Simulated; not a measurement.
**SrSb2O6: reading a single point**

```
CELL_PARAMETERS angstrom
5.26625 0.00000 0.00000
-2.63312 4.56070 0.00000
0.00000 0.00000 5.04677
ATOMIC_POSITIONS crystal
Sr 0.00000 0.00000 0.00000
Sb 0.33333 0.66667 0.50000
Sb 0.66667 0.33333 0.50000
O 0.37300 0.00000 0.28990
O 0.00000 0.37300 0.28990
O 0.62700 0.62700 0.28990
O 0.00000 0.62700 0.71010
O 0.62700 0.00000 0.71010
O 0.37300 0.37300 0.71010
```

Single point with PBE, no spin polarisation. Cutoff 420 eV, PAW datasets, 6×6×5 Γ-centred k mesh, fermi-dirac filling (width 0.1 eV).

**Band edges.** Within 0.7 eV of the edges, the states project mainly on O p (97 %) below the gap and on Sb s (33 %), O p (29 %) and O s (18 %) above it.
**Electronic structure.** The gap is 3.29 eV, indirect (the least direct gap found is 3.62 eV). A semilocal functional usually gives too small a gap.
**Forces.** The largest is on O4 (and as large on other atoms): 0.99 eV/Å, components (-0.26, 0.00, -0.95). It makes 128° with the line to a nearest neighbour, Sb3 at 1.97 Å.
**Stress.** The pressure is 15.1 GPa (compression positive), so with the atoms held at these fractions the cell would first expand; the forces are large, so a full relaxation may end otherwise. The principal stresses 14.0, 14.0, 17.4 GPa differ, so its shape would change too.
Relaxing would lower it.
**Charges.** Bader charges in e: Sr +1.66, Sb +2.96, O -1.26. In the mean Sb gives up most and O takes most.
**Contacts.** Sb–O at 1.97 Å: least valence density 0.84 e/Å³ and ELF 0.32 there. Sr–O at 2.45 Å: least valence density 0.27 e/Å³ and ELF 0.10 there, a closed-shell (ionic or weak) contact. Both are smooth PAW fields, read partly inside the augmentation spheres.

Origin: a known structure type with other elements, at an estimated volume, so it need not be a known compound. 

It took 75 s on 1 thread of Arm Neoverse V2, on a shared host, peak memory 0.49 GiB, starting from a saved density. The time holds forces, stress, Bader, DOS, bands, ELF.
